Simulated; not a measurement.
## MgSI single point

The input, for the program (plane waves, PAW):

```yaml
crystal:
  lattice:
    - [4.754726, -0.039811, 0.021473]
    - [-0.039811, 4.729478, 0.080304]
    - [0.036601, 0.136878, 8.167154]
  atoms:
    - { symbol: Mg, position: [0.041415, 0.028471, 0.98865] }
    - { symbol: Mg, position: [0.50814, 0.552202, 0.991587] }
    - { symbol: I, position: [0.516237, 0.022395, 0.633047] }
    - { symbol: I, position: [0.007233, 0.517967, 0.344408] }
    - { symbol: S, position: [0.501567, 0.977967, 0.18062] }
    - { symbol: S, position: [0.987088, 0.487932, 0.794559] }
kpoints:
  mp_grid: { grid: [4, 4, 3], shift: [0.5, 0.5, 0.0] }
magnetization:
  spin_polarized: false
scf:
  occupations: { method: fermi_dirac }
  lower_state_search: "off"
  max_iter: 200
hamiltonian:
  pseudopotentials: { kind: paw }
  xc: r2scan
basis:
  ecutwfc: 500
  fft_grid_basis: typed
output:
  forces: true
  stress: true
  eigenvalues: true
  bader: true
  populations: true
  elf: true
  write_potential: true
  volumetric_format: npy
  dos:
    e_range: [-12, 8]
    de: 0.05
    projected: { site_lists: { I: [I], Mg: [Mg], S: [S] } }
checkpoint:
  read: saved_state
```

The run starts from an earlier solution of this cell. 

Excerpt of what it printed:

```
Pseudopotentials: kind: paw
Pseudopotential: Mg, paw, valence charge 10, recommended cutoff 500 eV (meta_gga), Mg.paw
Pseudopotential: I, paw, valence charge 17, recommended cutoff 500 eV (meta_gga), I.paw
Pseudopotential: S, paw, valence charge 6, recommended cutoff 500 eV (meta_gga), S.paw
Functional definition: r2SCAN
  exchange = r2scan_x(k0 = k0, k1 = k1, a1 = a1)
  correlation = r2scan_c
Crystal: 6 atoms, lattice volume = 183.589 Å³
Basis set: ecut = 500 eV, 4661 PW (Γ), exchange–correlation on 144×144×240 points (64 copies of the dense FFT grid, shifted against one another)
Bands: 40, of which v1, the nominal top of the filled ones, is band 33 counted from 1 (32 counted from 0)
Symmetry: 1 space group operations
Space group: P1 (ITA 1), of the structure as read, at distance tolerance 5.7e-5 Å
k-points: 24 of 48 (time reversal used)
Initial density: read from a saved state, or passed on in memory by an earlier SCF of this step, an earlier step, the calling program or the single point that the run made first
Functional: x = r2scan, c = r2scan; τ floored in thin density (d = 2e-4 eV/Å³)
Free energy (F): -20722.7622 eV
Harris-Foulkes:  -20722.7622 eV  (|F-HF|=7.87e-8)
Internal energy: -20722.5271 eV  (E = F + TS)
E sigma→0 (E₀):  -20722.6447 eV
Entropy (-TS):   -0.2351 eV (-39.178 meV/atom)
Fermi energy:    3.7834 eV
--- Per-component energies (eV) ---
  E_band       = -1623.3236
  E_kinetic    = 728.5532
  E_local      = -7687.1074  (includes V_loc(G=0)·N_el)
  E_nonlocal   = 64.5588
  E_hartree    = 3364.1990
  E_xc         = -472.6787
  E_vxc        = -538.0778  (∫ρ·V_xc dr)
  E_paw        = -11487.4137  (= ΣΔE_a)
  E_vpaw       = -950.2373  (= ΣTr[D̂ρ^β])
  E_aug_tail   =  0.0000  (compensation charges beyond the density's cutoff)
  E_vtau       = 30.5985  (kinetic-family band-sum trace: ∫τ·v_τ [+ j·A + Jᵃ·Aᵃ] dr)
  E_ewald      = -5232.5125
  E_core_change = -0.1258  (= ΣΔE_core)
  E_smearing   = -0.2351  (= −TS)
--- Stress (GPa, compression-positive) ---
       -4.9570      -0.3481      -0.0205
       -0.3481      -4.5843       0.1778
       -0.0205       0.1778      -7.6857
  P = ⅓ Tr σ = -5.7423 GPa (-57.423 kbar)
--- Löwdin populations: 6 sites ---
  site symbol       q [e]
     0     Mg      8.6642
     1     Mg      8.6609
     2      I     17.1667
     3      I     17.1789
     4      S      6.9310
     5      S      6.9143
  spilling = 0.0073 (of n_electrons = 66.0000)
--- Bader charges: 6 sites ---
  site symbol  charge [e]  shift [e]
     0     Mg      1.6393     0.0002
     1     Mg      1.6406     0.0002
     2      I     -0.2192     0.0000
     3      I     -0.2262     0.0000
     4      S     -1.4311     0.0003
     5      S     -1.4035     0.0001
```

Total energies depend on the potentials used, so only differences within one code and one set of settings carry meaning.

Origin: a cell with some sites substituted, so it need not be a known compound. Caveats: many states at the Fermi level without spin polarisation, so a magnetic state may lie lower; the k mesh is coarse if the cell is a metal; atoms or cell far from equilibrium.

The run behind this (6 atoms in its input) took 41 s (wall time) on 2 threads (processor not recorded). The program was a development build.
